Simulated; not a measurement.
**Bi started on a Ti site next to Bi started on a Ti site in rutile TiO2, 72 atoms, charge +2**

All numbers come from an electronic-structure code (PAW, plane waves, no spin–orbit coupling) at the single k point (¼, ¼, ¼) without its symmetry partners. The atoms were relaxed with PBEsol in a fixed cell; other functionals are single points on those atoms unless said otherwise. The valence top and gap of the host come from its small cell on a dense mesh, with the band extrema sought between the mesh points, lined up by the mean potential, PBEsol gap 1.87 eV, HSE06 gap 3.40 eV. The charge correction uses an assumed dielectric constant of 100.

Cell: a = 9.183 Å, b = 9.183 Å, c = 8.817 Å, α = 90.00°, β = 90.00°, γ = 90.00°.

Nearest atoms after relaxation, from the placed atom (for vacancies from the middle of the vacant sites): O at 2.05 Å, O at 2.05 Å, O at 2.06 Å, O at 2.06 Å, O at 2.06 Å, O at 2.06 Å, Ti at 2.88 Å, Bi at 3.06 Å.

Chemical potentials μ are those of reference phases of the elements at zero temperature by the same functional (the usual solids, diamond for C, grey Sn, and the molecules H2, N2, O2, F2, Cl2, Br2 and S8).

| functional | E(defect) − E(host) − Σ nμ + q·E_VBM (eV) | monopole (eV) | alignment (eV) | formation energy at E_F = VBM (eV) | moment (μB) | wall time, shared host |
| --- | --- | --- | --- | --- | --- | --- |
| PBEsol | 12.58 | 0.09 | 0.56 | 13.23 | 0 (no spin) | 16 s on NVIDIA H100 (relaxation) |

Task: Estimate the formation energy and moment that HSE06 gives on these atoms.

Result: 12.77 eV at E_F = VBM (12.13 eV before the monopole term 0.09 eV and the alignment 0.55 eV), moment 0 (no spin).

HSE06 one-electron levels near the gap (the ten most localised at most), from the host's valence top, not corrected for the charge's images:

```csv
level (eV),spin,filling,atoms sharing it,element of the atom with most weight
-0.02,both,2.00,45.5,spread
2.85,both,0.00,17.1,Ti
3.48,both,0.00,23.9,spread
```

All elements are taken at their own reference at once; growth conditions shift these energies, within the limits that competing phases set.

One k point and a cell of this size can leave errors of several tenths of an eV in such numbers.
